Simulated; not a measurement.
**Structures of Be3N: which is lowest?**

Plane-wave DFT with scalar-relativistic PAW potentials, cutoff 420 eV, Γ-centred meshes chosen by cell and gap, Gaussian smearing with energies taken to zero width. Every cell was relaxed (cell and atoms) in a run of its own, within the symmetry of its start. Functional: PBE.

Relaxed structures (starts from databases or built by putting these elements on another compound's sites):
A. P6_3/mmc, 8 atoms in the computed cell, a = 3.923 Å, c = 5.226 Å; sites (symmetry × multiplicity) Be -6m2 × 2 + 3m. × 4, N -6m2 × 2; start: built
B. P6/mmm, 4 atoms in the computed cell, a = 3.701 Å, c = 3.164 Å; sites (symmetry × multiplicity) Be -6m2 × 2 + 6/mmm × 1, N 6/mmm × 1; start: built

Problem. Rank them by energy. Could pressure change the order?

Solution.
| structure | group | E − E(lowest) (meV/atom) | V (Å³/atom) | gap on mesh (eV) |
| --- | --- | --- | --- | --- |
| A | P6_3/mmc | 0.0 | 8.71 | 0.00 |
| B | P6/mmm | 11.3 | 9.38 | 0.00 |

A is lowest, 11 meV/atom under B. The lowest is also the densest of these, so pressure wouldn't bring one of the others in at first order. Other structures may lie lower than all of these, and vibrations aren't counted.

Spin polarisation was left out, and a magnetic state may lie lower.

Of two timed runs behind this (PBE cell relaxation; inputs of 4 to 8 atoms), the shorter took 12 s of wall time and the longer 23 s, on one thread of Intel Xeon Platinum 8488C (Sapphire Rapids). Launch command: `dft run input.yaml --threads 1 --pin off --max-ram 2560MiB --backend cpu --events-out ev --progress --plain --runs-dir out`. The hosts were shared with other jobs. The program was a development build.
